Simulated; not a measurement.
input.yaml

```yaml
crystal:
  lattice:
    - [3.3760968202, 0.0, 0.0]
    - [-1.6880484101, 2.9237856119, 0.0]
    - [0.0, 0.0, 10.8456816193]
  atoms:
    - { symbol: Nd, position: [0.0, 0.0, 0.0], spin: 3.366 }
    - { symbol: Nd, position: [0.0, 0.0, 0.5], spin: 3.366 }
    - { symbol: Nd, position: [0.3333333333, 0.6666666667, 0.75], spin: 3.361 }
    - { symbol: Nd, position: [0.6666666667, 0.3333333333, 0.25], spin: 3.361 }
hamiltonian:
  xc: lda
  pseudopotentials:
    kind: paw
    paw:
      Nd: "pseudopotentials/Nd.paw"
basis:
  ecutwfc: 420
  fft_grid_basis: typed
kpoints:
  mp_grid: { grid: [15, 15, 4], shift: [0, 0, 0] }
magnetization:
  spin_polarized: true
scf:
  occupations: { method: fermi_dirac, width: 0.05 }
output:
  stress: true
```

Output

```
Warning: the record states the generating functional pbe (its physics header spells it `PBE`), which answers neither for hamiltonian.xc's functional nor for the lda family's — results may be inconsistent (PPs are generated against a specific XC)
band count auto-derived: 59 (N_el = 56.0; filled up to band 28; 42 by the electrons, moments and atoms)
Engine: dft, x86_64-unknown-linux-gnu
Pseudopotentials: kind: paw
Pseudopotential: Nd, paw, valence charge 14, recommended cutoff 420 eV (normal) 
Functional definition: SPW92
  exchange = slater_x
  correlation = pw_c
Crystal: 4 atoms, lattice volume = 107.058 Å³
Basis set: ecut = 420 eV, 2125 PW (Γ)
Bands: 59, of which v1, the nominal top of the filled ones, is band 28 counted from 1 (27 counted from 0)
Symmetry: 24 space group operations
Space group: P63/mmc (ITA 194), of the structure as read, at distance tolerance 4.7e-5 Å
Magnetic group: BNS 194.263 (UNI 1493), of the structure as read, at distance tolerance 4.7e-5 Å
k-points: 81 of 900
Non-local potential: Nd, projectors of the file, l = 0: 3, l = 1: 2, l = 2: 2, l = 3: 3
PAW form: soft (Blöchl's): semilocal exchange-correlation on the pseudo side does not see the compensation charge
PAW frozen core: Nd, regenerated for the run's functional, and the local potential with it (the file was generated under x = pbe(κ = 0.804, μ = 0.2195149727645171), c = pbe(β = 0.06672455060314922))
PAW one-centre angular grid: Nd, 590 points (default); XC on 64 Gauss nodes
Initial density: superposition of atomic densities (chi_scale 0.1, normalization cell)
Starting moments: Σ|m| = 13.454 μB on 4 of 4 sites
Initial wavefunctions: pseudopotential atomic-orbital guess
Functional: x = slater, c = lda
iter 1 solved again at ethr=1.92e-3 eV; its pass at ethr=3.10e-3 eV (dr2=1.07e0 eV) is discarded
SCF iter   1: F=—  HF=-28574.029312 eV  |F-HF|=—  |Δ(HF+E_count)|=         —  Δρ=5.47e-2 (↑5.15e-2 ↓5.47e-2)  dr2=1.08e0  dr2_m=2.52e0  M=13.440 μB ∫|m|=13.440 μB  β_m=0.30  ethr=1.92e-3  ⟨swp⟩=1.1  Hψ=43811  notcnv=0
Mixer restart at iter 1: flushing history
spin=Collinear: Kerker preconditioning applied to the charge; magnetization (m = ρ↑ − ρ↓) channel mixes plain (no charge-response kernel on spin).
SCF iter   2: F=—  HF=-28574.306079 eV  |F-HF|=—  |Δ(HF+E_count)|=   2.77e-1  Δρ=3.96e-2 (↑3.82e-2 ↓3.96e-2)  dr2=3.13e-1  dr2_m=1.41e0  M=13.663 μB ∫|m|=13.663 μB  β_m=0.60  ethr=1.92e-3  ⟨swp⟩=2.4  Hψ=16588  notcnv=0
SCF iter   3: F=—  HF=-28574.843429 eV  |F-HF|=—  |Δ(HF+E_count)|=   5.37e-1  Δρ=9.82e-3 (↑9.82e-3 ↓5.61e-3)  dr2=1.16e-2  dr2_m=5.52e-2  M=14.137 μB ∫|m|=14.137 μB  β_m=0.72  ethr=5.59e-4  ⟨swp⟩=2.7  Hψ=21914  notcnv=0  defer=154
SCF iter   4: F=—  HF=-28575.006881 eV  |F-HF|=—  |Δ(HF+E_count)|=   1.63e-1  Δρ=7.68e-3 (↑7.68e-3 ↓1.47e-3)  dr2=5.12e-2  dr2_m=1.55e-2  M=14.422 μB ∫|m|=14.422 μB  β_m=0.86  ethr=2.07e-5  ⟨swp⟩=2.0  Hψ=18926  notcnv=0  defer=173
SCF iter   5: F=—  HF=-28575.148998 eV  |F-HF|=—  |Δ(HF+E_count)|=   1.42e-1  Δρ=2.12e-3 (↑2.12e-3 ↓7.85e-4)  dr2=6.81e-3  dr2_m=9.14e-4  M=14.747 μB ∫|m|=14.747 μB  β_m=0.93  ethr=2.07e-5  ⟨swp⟩=3.1  Hψ=24670  notcnv=0  defer=173
SCF iter   6: F=—  HF=-28575.155662 eV  |F-HF|=—  |Δ(HF+E_count)|=   6.66e-3  Δρ=5.68e-4 (↑5.68e-4 ↓2.15e-4)  dr2=4.09e-4  dr2_m=1.05e-4  M=14.826 μB ∫|m|=14.826 μB  β_m=0.96  ethr=1.22e-5  ⟨swp⟩=2.1  Hψ=19084  notcnv=0  defer=170
SCF iter   7: F=—  HF=-28575.156164 eV  |F-HF|=—  |Δ(HF+E_count)|=   5.02e-4  Δρ=9.24e-5 (↑9.24e-5 ↓6.08e-5)  dr2=8.69e-6  dr2_m=4.04e-6  M=14.850 μB ∫|m|=14.850 μB  β_m=0.98  ethr=7.30e-7  ⟨swp⟩=2.0  Hψ=18038  notcnv=0  defer=181
SCF iter   8: F=—  HF=-28575.156184 eV  |F-HF|=—  |Δ(HF+E_count)|=   1.97e-5  Δρ=4.04e-5 (↑4.04e-5 ↓1.21e-5)  dr2=2.13e-6  dr2_m=4.63e-7  M=14.861 μB ∫|m|=14.861 μB  β_m=0.83  ethr=1.55e-8  ⟨swp⟩=2.7  Hψ=16608  notcnv=0  defer=181
SCF iter   9: F=—  HF=-28575.156185 eV  |F-HF|=—  |Δ(HF+E_count)|=   9.96e-7  Δρ=2.37e-5 (↑2.37e-5 ↓5.17e-6)  dr2=6.47e-7  dr2_m=1.43e-7  M=14.861 μB ∫|m|=14.861 μB  β_m=0.87  ethr=3.80e-9  ⟨swp⟩=2.2  Hψ=15265  notcnv=0  defer=181
SCF iter  10: F=—  HF=-28575.156187 eV  |F-HF|=—  |Δ(HF+E_count)|=   1.76e-6  Δρ=4.66e-6 (↑4.66e-6 ↓1.25e-6)  dr2=3.81e-8  dr2_m=5.20e-9  M=14.860 μB ∫|m|=14.860 μB  β_m=0.94  ethr=1.16e-9  ⟨swp⟩=2.0  Hψ=15202  notcnv=0  defer=181
SCF iter  11: F=—  HF=-28575.156187 eV  |F-HF|=—  |Δ(HF+E_count)|=   3.26e-8  Δρ=2.34e-6 (↑2.34e-6 ↓3.87e-7)  dr2=6.84e-9  dr2_m=1.38e-9  M=14.860 μB ∫|m|=14.860 μB  β_m=0.88  ethr=6.80e-11  ⟨swp⟩=2.0  Hψ=15223  notcnv=0  defer=181
SCF iter  12: F=—  HF=-28575.156187 eV  |F-HF|=—  |Δ(HF+E_count)|=   9.46e-9  Δρ=7.98e-7 (↑7.98e-7 ↓1.36e-7)  dr2=8.71e-10  dr2_m=1.55e-10  M=14.860 μB ∫|m|=14.860 μB  β_m=0.94  ethr=1.22e-11  ⟨swp⟩=2.0  Hψ=14904  notcnv=0  defer=181
SCF iter  13: F=—  HF=-28575.156187 eV  |F-HF|=—  |Δ(HF+E_count)|=   1.47e-9  Δρ=1.86e-7 (↑1.86e-7 ↓4.05e-8)  dr2=4.59e-11  dr2_m=8.07e-12  M=14.860 μB ∫|m|=14.860 μB  β_m=0.97  ethr=1.55e-12  ⟨swp⟩=2.0  Hψ=14940  notcnv=0  defer=181
SCF iter  14: F=-28575.156187 eV  HF=-28575.156187 eV  |F-HF|=1.99e-8  |Δ(HF+E_count)|=  1.67e-10  Δρ=3.47e-6 (↑3.47e-6 ↓3.43e-8)  dr2=1.93e-8  dr2_m=2.92e-9  M=14.860 μB ∫|m|=14.860 μB  ethr=1.00e-12  ⟨swp⟩=1.0  Hψ=21446  notcnv=0
SCF 1 converged in 14 iterations: F = -28575.156187 eV  dr2 = 1.93e-8
SCF converged after 14 iterations
Magnetization: 14.8599 μB (35.4299 up, 20.5701 down)
Absolute magnetization: 14.8599 μB (∫|ρ↑−ρ↓|, with the PAW one-centre terms)
Spin contamination: 0.0820 ħ² per cell (⟨S²⟩ above its minimum at these occupations)
Per-site moments (μB) at R_I (Å): [(3.4857153691722043, 1.3774747990827156), (3.4857153691722043, 1.3774747990827154), (3.47260870036518, 1.3774747990827154), (3.4726087003651815, 1.3774747990827156)]
Free energy (F): -28575.156187 eV
Harris-Foulkes:  -28575.156187 eV  (|F-HF|=1.99e-8)
Internal energy: -28574.877661 eV  (E = F + TS)
E sigma→0 (E₀):  -28575.016924 eV
Entropy (-TS):   -0.278525 eV (-69.631 meV/atom)
Fermi energy:    15.429605 eV
--- Per-component energies (eV) ---
  E_band       = 133.651200
  E_kinetic    = 1457.014448
  E_local      = -2423.661649  (includes V_loc(G=0)·N_el)
  E_nonlocal   = 217.732611
  E_hartree    = 992.203440
  E_xc         = -894.973775
  E_vxc        = -973.973695  (∫ρ·V_xc dr)
  E_paw        = -22476.010750  (= ΣΔE_a)
  E_vpaw       = -127.867769  (= ΣTr[D̂ρ^β])
  E_aug_tail   = -0.000000  (compensation charges beyond the density's cutoff)
  E_ewald      = -5450.027626
  E_core_change = 2.845638  (= ΣΔE_core)
  E_smearing   = -0.278525  (= −TS)
  E_closure    = 0.000000  (closes the sum)
  Σ components = -28575.156187   (vs F -28575.156187, Δ=0.00e0)
--- Stress (GPa, compression-positive) ---
       -2.507750      -0.000000      -0.000000
        0.000000      -2.507750      -0.000000
       -0.000000      -0.000000      -2.277271
  P = ⅓ Tr σ = -2.4309 GPa (-24.309 kbar)
```

With an open f shell the SCF can settle in more than one state.

Run time: the run behind this (4 atoms in its input) took 32 s (wall time) on 4 threads (processor not recorded). The program was a development build.
